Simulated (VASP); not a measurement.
# Rb2S in VASP: one cell, several levels of theory

Rb2S built on the antifluorite prototype, under +0.6 % strain along z alone is computed at one geometry. Runs: PBE, r2SCAN.

Code: VASP 6.6.1. PAW datasets, plane waves. Spin-unpolarised throughout; all numbers are computed.

## (1) The system as given

The cell comes from an earlier relaxation with r2SCAN in another program, then strained, with the atoms relaxed again.

Space group I4/mmm (No. 139), tetragonal; a = 5.493 Å, c = 7.816 Å in the conventional setting, 39.31 Å³ an atom. Near S stand 8 Rb at 3.37 Å; near Rb stand 4 S at 3.37 Å.

As a file:

```
CELL_PARAMETERS angstrom
0.00000 3.88448 3.90779
3.88448 0.00000 3.90779
3.88448 3.88448 0.00000
ATOMIC_POSITIONS crystal
S 0.00000 0.00000 0.00000
Rb 0.25000 0.25000 0.25000
Rb 0.75000 0.75000 0.75000
```

## (2) PBE

The input, INCAR:

```
ENCUT = 520.000000
SIGMA = 0.020000
EDIFF = 1.00e-07
GGA = PE
PREC = Accurate
IBRION = -1
ISIF = 2
ISMEAR = -1
NBANDS = 19
NELM = 120
NSW = 0
LASPH = .TRUE.
LCHARG = .FALSE.
LWAVE = .FALSE.
LREAL = .FALSE.
```

The input, KPOINTS:

```
KPOINTS created by Atomic Simulation Environment
0
Gamma
6 6 6
0 0 0
```

The input, KPOINTS_OPT:

```
special points
7
Reciprocal
0.0000000000 0.0000000000 0.0000000000 1
0.5000000000 0.0000000000 0.5000000000 1
0.6250000000 0.2500000000 0.6250000000 1
0.3750000000 0.3750000000 0.7500000000 1
0.5000000000 0.5000000000 0.5000000000 1
0.5000000000 0.2500000000 0.7500000000 1
0.5000000000 0.5000000000 0.0000000000 1
```

The input, POSCAR:

```
S  Rb
 1.0000000000000000
     0.0000000000000000    3.8844789600000000    3.9077858337000002
     3.8844789600000000    0.0000000000000000    3.9077858337000002
     3.8844789600000000    3.8844789600000000    0.0000000000000000
 S   Rb
   1   2
Cartesian
  0.0000000000000000  0.0000000000000000  0.0000000000000000
  1.9422394800000002  1.9422394800000002  1.9538929168499999
  5.8267184400000014  5.8267184400000014  5.8616787505499994
```

Potentials: the recommended PBE PAW datasets, 24 valence electrons in the neutral cell.

Command:

```console
$ mpirun -np 1 vasp_std
```

Printed to the terminal (iteration lines stand in OSZICAR):

```text
POSCAR found type information on POSCAR S Rb
 POSCAR found :  2 types and       3 ions
 LDA part: xc-table for (Slater+PW92), standard interpolation
 POSCAR, INCAR and KPOINTS ok, starting setup
 FFT: planning ... GRIDC
 FFT: planning ... GRID_SOFT
 FFT: planning ... GRID
 WAVECAR not read
 entering main loop
 Start KPOINTS_OPT (optional k-point list driver)
k-point batch [1-7\7]
```

OSZICAR:

```text
N       E                     dE             d eps       ncg     rms          rms(c)
DAV:   1     0.132390081917E+03    0.13239E+03   -0.10275E+04  1140   0.105E+03
DAV:   2     0.229112507770E+00   -0.13216E+03   -0.12840E+03  1463   0.210E+02
DAV:   3    -0.104961218137E+02   -0.10725E+02   -0.10702E+02  1841   0.572E+01
DAV:   4    -0.107354610842E+02   -0.23934E+00   -0.23921E+00  1642   0.785E+00
DAV:   5    -0.107433931188E+02   -0.79320E-02   -0.79316E-02  1679   0.111E+00    0.499E+00
DAV:   6    -0.912361488392E+01    0.16198E+01   -0.41933E+00  1221   0.611E+00    0.440E+00
DAV:   7    -0.899991297617E+01    0.12370E+00   -0.92925E-01  1485   0.340E+00    0.253E+00
DAV:   8    -0.901243871626E+01   -0.12526E-01   -0.14981E-01  1297   0.148E+00    0.485E-01
DAV:   9    -0.901231091083E+01    0.12781E-03   -0.55653E-02  1263   0.877E-01    0.481E-01
DAV:  10    -0.901815178947E+01   -0.58409E-02   -0.13583E-02  1200   0.411E-01    0.303E-01
DAV:  11    -0.901759599102E+01    0.55580E-03   -0.74909E-03  1323   0.268E-01    0.105E-01
DAV:  12    -0.901790137867E+01   -0.30539E-03   -0.99582E-04  1199   0.110E-01    0.225E-02
DAV:  13    -0.901795693003E+01   -0.55551E-04   -0.14057E-04  1337   0.388E-02    0.149E-02
DAV:  14    -0.901795684205E+01    0.87981E-07   -0.27796E-05  1319   0.183E-02    0.799E-03
DAV:  15    -0.901795782868E+01   -0.98662E-06   -0.50065E-06  1244   0.105E-02    0.555E-03
DAV:  16    -0.901795784941E+01   -0.20730E-07   -0.16943E-07  1390   0.196E-03
   1 F= -.90179578E+01 E0= -.90179578E+01  d E =-.123808E-10
       N       E                     dE             ncg
DAV:   1     0.307981983066E+03   -0.46192E+04      266
DAV:   2    -0.573175758009E+03   -0.88116E+03      325
DAV:   3    -0.649673954164E+03   -0.76498E+02      425
DAV:   4    -0.651399918908E+03   -0.17260E+01      374
DAV:   5    -0.651451653616E+03   -0.51735E-01      379
DAV:   6    -0.651452433973E+03   -0.78036E-03      398
DAV:   7    -0.651452445557E+03   -0.11584E-04      368
DAV:   8    -0.651452445870E+03   -0.31363E-06      374
DAV:   9    -0.651452445879E+03   -0.82023E-08      294
```

The lines after F= are the extra pass for the points of KPOINTS_OPT, at fixed density; their E is not a total energy.

Parts of OUTCAR:

```text
k-points           NKPTS =     30   k-points in BZ     NKDIM =     30   number of bands    NBANDS=     19

   NELECT =      24.0000    total number of electrons

   dimension x,y,z NGX =    42 NGY =   42 NGZ =   42
   dimension x,y,z NGXF=    84 NGYF=   84 NGZF=   84

  energy-cutoff  :      520.00
  volume of cell :      117.93
      direct lattice vectors                 reciprocal lattice vectors
     0.000000000  3.884478960  3.907785834    -0.128717392  0.128717392  0.127949694
     3.884478960  0.000000000  3.907785834     0.128717392 -0.128717392  0.127949694
     3.884478960  3.884478960  0.000000000     0.128717392  0.128717392 -0.127949694

 k-points in reciprocal lattice and weights: KPOINTS created by Atomic Simulation Env
   0.00000000  0.00000000  0.00000000       0.005
   0.16666667  0.00000000  0.00000000       0.037
   0.33333333  0.00000000  0.00000000       0.037
   0.50000000 -0.00000000  0.00000000       0.019
   0.16666667  0.16666667  0.00000000       0.009
   0.33333333  0.16666667  0.00000000       0.037
   0.50000000  0.16666667  0.00000000       0.037
  -0.33333333  0.16666667  0.00000000       0.037
[... 22 more k-points ...]

 E-fermi :   0.4352

 k-point     1 :       0.0000    0.0000    0.0000
  band No.  band energies     occupation
      1     -26.2886      2.00000
      2     -26.1777      2.00000
      3     -10.5535      2.00000
      4     -10.5535      2.00000
      5     -10.5339      2.00000
      6     -10.1830      2.00000
      7     -10.1749      2.00000
      8     -10.1749      2.00000
      9      -9.6695      2.00000
     10      -0.3884      2.00000
     11      -0.3834      2.00000
     12      -0.3834      2.00000
     13       1.9820      0.00000
     14       4.6707      0.00000
     15       4.6897      0.00000
     16       6.5637      0.00000
     17       6.6274      0.00000
     18       6.6274      0.00000
     19       8.5179      0.00000

 k-point     2 :       0.1667    0.0000    0.0000
  band No.  band energies     occupation
      1     -26.2809      2.00000
      2     -26.1848      2.00000
      3     -10.5518      2.00000
      4     -10.5323      2.00000
      5     -10.5183      2.00000
      6     -10.3509      2.00000
      7     -10.2086      2.00000
      8     -10.2045      2.00000
      9      -9.4866      2.00000
     10      -0.4859      2.00000
     11      -0.3376      2.00000
     12      -0.3339      2.00000
     13       2.5069      0.00000
     14       4.7766      0.00000
     15       4.7973      0.00000
     16       6.0546      0.00000
     17       6.7370      0.00000
     18       6.7670      0.00000
     19       7.8929      0.00000

 k-point     3 :       0.3333    0.0000    0.0000
  band No.  band energies     occupation
      1     -26.2600      2.00000
      2     -26.2046      2.00000
      3     -10.6754      2.00000
      4     -10.4716      2.00000
      5     -10.4637      2.00000
      6     -10.4260      2.00000
      7     -10.2829      2.00000
      8     -10.2821      2.00000
      9      -9.2752      2.00000
     10      -0.5404      2.00000
     11      -0.2364      2.00000
     12      -0.2313      2.00000
     13       3.4841      0.00000
     14       5.0782      0.00000
     15       5.1027      0.00000
     16       5.3386      0.00000
     17       6.9562      0.00000
     18       6.9566      0.00000
     19       6.9930      0.00000

 k-point     4 :       0.5000   -0.0000    0.0000
  band No.  band energies     occupation
      1     -26.2320      2.00000
      2     -26.2319      2.00000
      3     -10.7596      2.00000
      4     -10.4150      2.00000
      5     -10.3893      2.00000
      6     -10.3853      2.00000
      7     -10.3729      2.00000
      8     -10.3688      2.00000
      9      -9.1997      2.00000
     10      -0.5189      2.00000
     11      -0.1840      2.00000
     12      -0.1783      2.00000
     13       4.0944      0.00000
     14       4.6959      0.00000
     15       5.3177      0.00000
     16       5.3445      0.00000
     17       7.0321      0.00000
     18       7.0484      0.00000
     19       7.1494      0.00000

 k-point     5 :       0.1667    0.1667    0.0000
  band No.  band energies     occupation
      1     -26.2794      2.00000
      2     -26.1861      2.00000
      3     -10.5786      2.00000
      4     -10.5786      2.00000
      5     -10.4911      2.00000
      6     -10.4229      2.00000
      7     -10.1602      2.00000
      8     -10.1602      2.00000
      9      -9.4594      2.00000
     10      -0.5755      2.00000
     11      -0.2881      2.00000
     12      -0.2881      2.00000
     13       2.6728      0.00000
     14       4.5623      0.00000
     15       4.8884      0.00000
     16       6.4470      0.00000
     17       6.6023      0.00000
     18       6.6023      0.00000
     19       7.1566      0.00000

 k-point     6 :       0.3333    0.1667    0.0000
  band No.  band energies     occupation
      1     -26.2649      2.00000
      2     -26.1995      2.00000
      3     -10.7322      2.00000
      4     -10.5743      2.00000
      5     -10.5556      2.00000
      6     -10.3195      2.00000
      7     -10.2031      2.00000
      8     -10.1779      2.00000
      9      -9.2996      2.00000
     10      -0.6226      2.00000
     11      -0.2238      2.00000
     12      -0.1909      2.00000
     13       3.4285      0.00000
     14       4.4668      0.00000
     15       5.1791      0.00000
     16       6.0408      0.00000
     17       6.3852      0.00000
     18       6.6349      0.00000
     19       7.2909      0.00000

 k-point     7 :       0.5000    0.1667    0.0000
  band No.  band energies     occupation
      1     -26.2418      2.00000
      2     -26.2218      2.00000
      3     -10.8574      2.00000
      4     -10.5397      2.00000
      5     -10.5160      2.00000
      6     -10.2923      2.00000
      7     -10.2476      2.00000
      8     -10.2242      2.00000
      9      -9.2005      2.00000
     10      -0.5090      2.00000
     11      -0.2338      2.00000
     12      -0.1383      2.00000
     13       3.7403      0.00000
     14       4.8274      0.00000
     15       5.4342      0.00000
     16       5.5220      0.00000
     17       6.5310      0.00000
     18       6.7659      0.00000
     19       7.4179      0.00000

 k-point     8 :      -0.3333    0.1667    0.0000
  band No.  band energies     occupation
      1     -26.2472      2.00000
      2     -26.2166      2.00000
      3     -10.8240      2.00000
      4     -10.5293      2.00000
      5     -10.4154      2.00000
      6     -10.3805      2.00000
      7     -10.3462      2.00000
      8     -10.1630      2.00000
      9      -9.2202      2.00000
     10      -0.4850      2.00000
     11      -0.2494      2.00000
     12      -0.1861      2.00000
     13       3.6935      0.00000
     14       4.8260      0.00000
     15       5.3054      0.00000
     16       5.7195      0.00000
     17       6.5462      0.00000
     18       6.8395      0.00000
     19       7.1148      0.00000

 k-point     9 :      -0.1667    0.1667    0.0000
  band No.  band energies     occupation
      1     -26.2690      2.00000
      2     -26.1959      2.00000
      3     -10.6625      2.00000
      4     -10.4838      2.00000
      5     -10.4721      2.00000
      6     -10.4487      2.00000
      7     -10.2995      2.00000
      8     -10.1525      2.00000
      9      -9.3461      2.00000
     10      -0.5444      2.00000
     11      -0.2844      2.00000
     12      -0.2586      2.00000
     13       3.1484      0.00000
     14       4.7792      0.00000
     15       4.9351      0.00000
     16       5.9185      0.00000
     17       6.6852      0.00000
     18       6.9721      0.00000
     19       7.2895      0.00000

 k-point    10 :       0.3333    0.3333    0.0000
  band No.  band energies     occupation
      1     -26.2607      2.00000
      2     -26.2029      2.00000
      3     -10.8855      2.00000
      4     -10.6277      2.00000
      5     -10.6277      2.00000
      6     -10.1906      2.00000
      7     -10.1309      2.00000
      8     -10.1309      2.00000
      9      -9.2552      2.00000
     10      -0.7555      2.00000
     11      -0.1045      2.00000
     12      -0.1045      2.00000
     13       3.5128      0.00000
     14       4.5199      0.00000
     15       5.3982      0.00000
     16       5.4187      0.00000
     17       6.7395      0.00000
     18       6.7395      0.00000
     19       7.1694      0.00000

[... the tables of k-points 11 to 30 left out ...]

  Total        0.2750010      0.2750010      0.1852737      0.0000000     -0.0000000     -0.0000000
  in kB        3.7361001      3.7361001      2.5170861      0.0000000     -0.0000000     -0.0000000
  external PRESSURE =       3.3297621 kB  Pullay stress =       0.0000000 kB

 POSITION                                       TOTAL-FORCE (eV/Angst)
 -----------------------------------------------------------------------------------
      0.00000      0.00000      0.00000         0.000000     -0.000000      0.000000
      1.94224      1.94224      1.95389        -0.000000     -0.000000     -0.000000
      5.82672      5.82672      5.86168         0.000000      0.000000     -0.000000
 -----------------------------------------------------------------------------------
    total drift:                               -0.000000     -0.000000     -0.000000

  FREE ENERGIE OF THE ION-ELECTRON SYSTEM (eV)
  ---------------------------------------------------
  free  energy   TOTEN  =        -9.0179578494 eV

  energy  without entropy=       -9.0179578494  energy(sigma->0) =       -9.01795785
```

Wall time 98 s (1 MPI rank of Intel Xeon Platinum 8488C, shared host); peak memory 0.32 GiB.

The levels at the points of KPOINTS_OPT are read from vasprun.xml.

Levels at the named points, in eV from the top of band v (v: the last filled band by count, c: the next):

```csv
point,v−1,v,c,c+1
Γ,-0.37,-0.37,2.00,4.69
X,-0.01,0.00,3.24,4.74
U,-0.17,-0.05,3.37,4.89
K,-0.17,-0.05,3.37,4.91
L,-0.17,-0.16,4.11,4.71
W,-0.37,-0.01,3.38,5.08
```

Gap with PBE: 2.00 eV, valence top at (0.50, 0.50, 0.00), conduction bottom at Γ. Least direct gap: 2.37 eV. Pressure: 0.33 GPa; the forces vanish within 0.01 eV/Å.

(Continued in part 2 of 2.)
